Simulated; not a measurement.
Piezoelectric tensor of RbCl at 3.5 GPa (stress–strain coefficients)

Computed with an electronic-structure code, DFT LDA, scalar-relativistic, plane waves, PAW. Plane waves to 420 eV; Γ-centred k mesh 6×6×6; fixed occupations. No spin polarisation.

The cell is fixed (symmetry leaves no force on the atoms) and stands under 3.5 GPa:
```
Rb Cl
1.0
     0.00000    3.35790    3.35790
     3.35790    0.00000    3.35790
     3.35790    3.35790    0.00000
Rb Cl
1 1
Cartesian
  0.0000 0.0000 0.0000
  1.6789 1.6789 1.6789
```

The cell is the ideal cubic zincblende prototype; this isn't the usual structure of the compound.

**Question.** Give the relaxed-ion proper piezoelectric stress tensor e_iJ (C/m², Voigt columns xx yy zz yz xz xy).

**Answer.**
```
x   0.000 0.000 0.000 0.289 0.000 0.000
y   0.000 0.000 0.000 0.000 0.289 0.000
z   0.000 0.000 0.000 0.000 0.000 0.289
```
Signs follow the orientation of the cell as given.

Cost: 1 run of about 1.6 core-minutes, on Intel Xeon Processor @ 2.50GHz (Skylake/Cascade Lake) (shared hosts).